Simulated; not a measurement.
## Trial structures of Nd2GeB: starts and ends

Level of theory: DFT PBE, scalar-relativistic, plane waves, PAW, and for the lanthanide a 4f-in-core norm-conserving potential. Settings: cutoff 660 eV, Γ-centred meshes spaced at most about 0.3 Å⁻¹, and about 0.25 Å⁻¹ or finer for metals (2π included), Gaussian smearing. No spin polarisation in the final relaxations.

Each guess was relaxed in cell and atoms at zero pressure, within the symmetry of its start. Temperature and zero-point effects are left out. Coordination counts B or Ge atoms around Nd (for each partner element, those within 1.25 times its shortest distance or 1.15 times the sum of covalent radii, where it is the nearest in units of that sum or under 1.3; a plus sign parts groups by distance over the sum of covalent radii).

| guess | made from | start group | V start (Å³/atom) | end group | V end (Å³/atom) | coordination at the end | gap on mesh (eV) | E over the lowest end (meV/atom) |
| --- | --- | --- | --- | --- | --- | --- | --- | --- |
| 1 | ScAgSe2 type | P-3m1 | 19.2 | P-3m1 | 24.4 | Nd 6 | 0 | 0 |
| 2 | Tm2InAg type | P4/mmm | 21.5 | P4/mmm | 21.6 | Nd 8 | 0 | 34 |
| 3 | random cell | P6/mmm | 21.9 | P6/mmm | 24.2 | Nd 3+6 | 0 | 712 |
| 4 | NdNiO2 type | P4/mmm | 18.7 | ? | ? | ? | ? | ? |

Guess 4 as it starts:

```
Nd Ge B
1.0
     4.46982    0.00000    0.00000
     0.00000    4.46982    0.00000
     0.00000    0.00000    3.74043
Nd Ge B
2 1 1
Direct
  0.50000 0.00000 0.00000
  0.00000 0.50000 0.00000
  0.50000 0.50000 0.50000
  0.00000 0.00000 0.00000
```

Problem. Fill in the missing row: what does this guess relax into, and where does it rank?

Solution. It ends in space group P4/mmm (No. 123), with a = 5.290 Å, c = 3.566 Å, 25.0 Å³/atom and no gap; its coordination is Nd 6. It lies 252 meV/atom over the lowest end, above guess 2 and below guess 3. Counting B or Ge atoms around Nd, this end and the lowest (guess 1) both have Nd 6.

```yaml
crystal:
  lattice:
    - [5.29050, 0.00000, 0.00000]
    - [0.00000, 5.29050, 0.00000]
    - [0.00000, 0.00000, 3.56637]
  atoms:
    - { symbol: Nd, position: [0.50000, 0.00000, 0.00000] }
    - { symbol: Nd, position: [0.00000, 0.50000, 0.00000] }
    - { symbol: Ge, position: [0.50000, 0.50000, 0.50000] }
    - { symbol: B, position: [0.00000, 0.00000, 0.00000] }
```

The zero of energy is the elements' standard structures at the same level; no fitted shifts are applied.

Problem. Is the lowest end bound against the elements?

Solution. Yes: its formation energy is −0.12 eV/atom. A negative formation energy is needed for stability but isn't enough: competing phases decide.

Cells relaxed within their symmetry can be saddle points. A lower structure may well exist outside this small set. Some candidate types were left out of the draw beforehand, so a known form may be missing.

The lanthanide is trivalent by construction, without f bands, f moments or other valences. The reference runs of the other elements, and any phases without the lanthanide, used 420 eV, which shifts energies against them by under 10 meV/atom. The lanthanide's reference is the lowest of its hcp, dhcp and fcc cells.

Timing: 4 of the runs behind this (PBE cell relaxation; inputs of 4 atoms) took 5.4 to 8.3 min of wall time each, on one thread of Intel Xeon at 2.5 GHz (Skylake/Cascade Lake). Launch command: `dft run input.yaml --threads 1 --pin off --max-ram 2560MiB --backend cpu --events-out ev --progress --plain --runs-dir out`. The hosts were shared, so the times are rough. The program was a development build.
